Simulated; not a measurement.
Computed with DFT PBE, scalar-relativistic, plane waves, PAW. Cutoff 420 eV, Γ-centred meshes of about 0.25 Å⁻¹ or finer for metals and 0.3 Å⁻¹ for insulators (2π included), Gaussian smearing. No spin polarisation.

Relaxed structures of Cu₃SbP₄, with energies over the first row. Coordination counts P atoms around Cu and Sb (those within 1.25 times the shortest such distance or 1.15 times the sum of covalent radii; a slash parts the counts of unlike sites).

```json
{"#": "1", "form": "P-43m", "sites": "Cu 3c; Sb 1a; P 4e", "V (Å³/atom)": "19.5", "coordination": "Cu 4, Sb 4", "ΔE (meV/atom)": "0"}
{"#": "2", "form": "Pmm2", "sites": "Cu 2h, 1a; Sb 1b; P 2g, 1c, 1d", "V (Å³/atom)": "19.4", "coordination": "Cu 4, Sb 4", "ΔE (meV/atom)": "30"}
{"#": "3", "form": "Amm2", "sites": "Cu 2a, 4e; Sb 2a; P 2b, 4d, 2b", "V (Å³/atom)": "19.5", "coordination": "Cu 4, Sb 4", "ΔE (meV/atom)": "39"}
{"#": "4", "form": "P3m1", "sites": "Cu 1a, 1b, 1b; Sb 1a; P 1a, 1a, 1b, 1b", "V (Å³/atom)": "20.0", "coordination": "Cu 4/5, Sb 3", "ΔE (meV/atom)": "64"}
```

A further structure, relaxed alike:

```cif
data_structure
_symmetry_space_group_name_H-M 'Pm-3m'
_symmetry_Int_Tables_number 221
_cell_length_a 5.0245
_cell_length_b 5.0245
_cell_length_c 5.0245
_cell_angle_alpha 90.000
_cell_angle_beta 90.000
_cell_angle_gamma 90.000
_cell_volume 126.85
loop_
_atom_site_label
_atom_site_type_symbol
_atom_site_symmetry_multiplicity
_atom_site_Wyckoff_symbol
_atom_site_fract_x
_atom_site_fract_y
_atom_site_fract_z
_atom_site_occupancy
Cu1 Cu 3 c 0.50000 0.00000 0.50000 1
Sb1 Sb 1 b 0.50000 0.50000 0.50000 1
P1 P 3 d 0.00000 0.50000 0.00000 1
P2 P 1 a 0.00000 0.00000 0.00000 1
```

Task: Place it among the others.

Result: It is the highest, 148 meV/atom above row 1, with space group Pm-3m (No. 221) and 15.9 Å³/atom. The shortest distance is 2.51 Å (Cu–P, Cu–Sb and P–P) in this cell and 2.27 Å (Cu–P) in row 1. Cu is surrounded by 2 Sb at 2.51 Å and 4 P at 2.51 Å; Sb has 6 Cu at 2.51 Å; P on a site of symmetry 4/mmm has 2 P at 2.51 Å and 4 Cu at 2.51 Å; P on a site of symmetry m-3m has 6 P at 2.51 Å.

Even the lowest cell shown lies +0.10 eV/atom against the elements' standard structures at this level. The k mesh leaves some 4 meV/atom of noise in the energy of each metallic cell. No dispersion correction is applied, so the spacing and binding between layers, chains or molecules are poorly described (P3m1), and this can change margins and order among such cells. These runs have no spin–orbit coupling, which can matter for Sb. With atoms moved at random, row 1 came back. Row 2, row 3, row 4 and the further cell had no clear such test and can be saddle points. Some types were kept out of the candidates beforehand, so the set may lack a known form.

Wall times, where recorded: PBE phonon run, 3.9 min on 3 threads; PBE cell relaxation (5 runs, 8 atoms), 93 s to 13 min each on one thread. They ran on Arm Neoverse V1. Launch command of the longest: `dft run input.yaml --threads 1 --pin off --max-ram 2560MiB --backend cpu --events-out ev --progress --plain --runs-dir out`. The times give a sense of scale, and aren't a controlled comparison. The hosts were shared, and the program was a development build.
